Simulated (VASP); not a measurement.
# MgCl₂: screened Coulomb integrals of an active space by constrained RPA

MgCl₂, molecule in box, 3 atoms in the cell. PBE, constrained RPA for the effective Coulomb interaction; PAW potentials Cl_GW, Mg_GW (PBE set).

Target states: HOMO-1 to LUMO+1; Empty bands asked for: 150; Cutoff of the response function (eV): 100.

## Input

INCAR.step1:
```
ENCUT = 350
PREC = Accurate
ISMEAR = -1
SIGMA = 0.02
LASPH = T
EDIFF = 1E-7
GGA = PE
ALGO = Normal
NELM = 150
LWAVE = T
LCHARG = F
```

INCAR.step2, as INCAR.step1 but for:
```
- ALGO = Normal
- NELM = 150
+ ALGO = Exact
+ NELM = 1
+ NBANDS = 158
+ LOPTICS = T
```

INCAR.step3:
```
SYSTEM = MgCl2
ENCUT = 350
PREC = Accurate
ISMEAR = -1
SIGMA = 0.02
LASPH = .True.
GGA = PE
ALGO = CRPA
NBANDS = 160
ENCUTGW = 100
PRECFOCK = Fast
LOCALIZED_BASIS = BLOCH
LWAVE = .False.
LCHARG = .False.
NCRPA_BANDS = 7 8 9 10
NTARGET_STATES = 7 8 9 10
```

KPOINTS:
```
k-points
0
Gamma
  1 1 1
```

POSCAR:
```
MgCl2
1.0
    6.4300000000      0.0000000000      0.0000000000
    0.0000000000      9.6300000000      0.0000000000
    0.0000000000      0.0000000000      6.4500000000
Cl Mg
2 1
Direct
    0.5726516300      0.7143925300      0.5733953500
    0.4273483700      0.2856074700      0.4266046500
    0.4996656300      0.5000623100      0.4999224800
```

Commands (each step's output is kept before the next begins):
```
cat potpaw_PBE.64/Cl_GW/POTCAR potpaw_PBE.64/Mg_GW/POTCAR > POTCAR
cp INCAR.step1 INCAR
mpirun -np 4 vasp_std > vasp.out
cp INCAR.step2 INCAR
mpirun -np 4 vasp_std > vasp.out
cp INCAR.step3 INCAR
mpirun -np 4 vasp_std > vasp.out
```

## Result

- Screened Coulomb integral, mean over all pairs of target states (eV): 5.31
- Bare Coulomb integral, mean over all pairs (eV): 6.82
- Screened exchange between different states, mean (eV): 0.23
- Bare exchange between different states, mean (eV): 0.32

Target levels:

| Band | Energy (eV) | Occupation |
|---|---|---|
| 7 | -6.31 | 1.00 |
| 8 | -6.30 | 1.00 |
| 9 | -1.71 | 0.00 |
| 10 | 0.57 | 0.00 |

Screened density-density integrals (eV):

| Band | 7 | 8 | 9 | 10 |
|---|---|---|---|---|
| 7 | 6.47 | 5.89 | 4.92 | 5.00 |
| 8 | 5.89 | 6.48 | 4.92 | 4.87 |
| 9 | 4.92 | 4.92 | 5.15 | 5.13 |
| 10 | 5.00 | 4.87 | 5.13 | 5.46 |

Screened exchange integrals (eV):

| Band | 7 | 8 | 9 | 10 |
|---|---|---|---|---|
| 7 | 6.47 | 0.30 | 0.07 | 0.18 |
| 8 | 0.30 | 6.48 | 0.07 | 0.04 |
| 9 | 0.07 | 0.07 | 5.15 | 0.73 |
| 10 | 0.18 | 0.04 | 0.73 | 5.46 |

Bare density-density integrals (eV):

| Band | 7 | 8 | 9 | 10 |
|---|---|---|---|---|
| 7 | 8.96 | 8.23 | 6.07 | 6.08 |
| 8 | 8.23 | 8.97 | 6.07 | 5.92 |
| 9 | 6.07 | 6.07 | 6.56 | 6.53 |
| 10 | 6.08 | 5.92 | 6.53 | 6.89 |

Limits: another level lies only 0.10 eV from the targets, so small changes of the settings can swap it in; the molecule sits in a small periodic box, whose images bear on all the integrals, and no larger one was tried.

VASP 6.6.1 took 104 s on 4 cores (Intel Xeon 6975P-C (Granite Rapids)), a shared host.
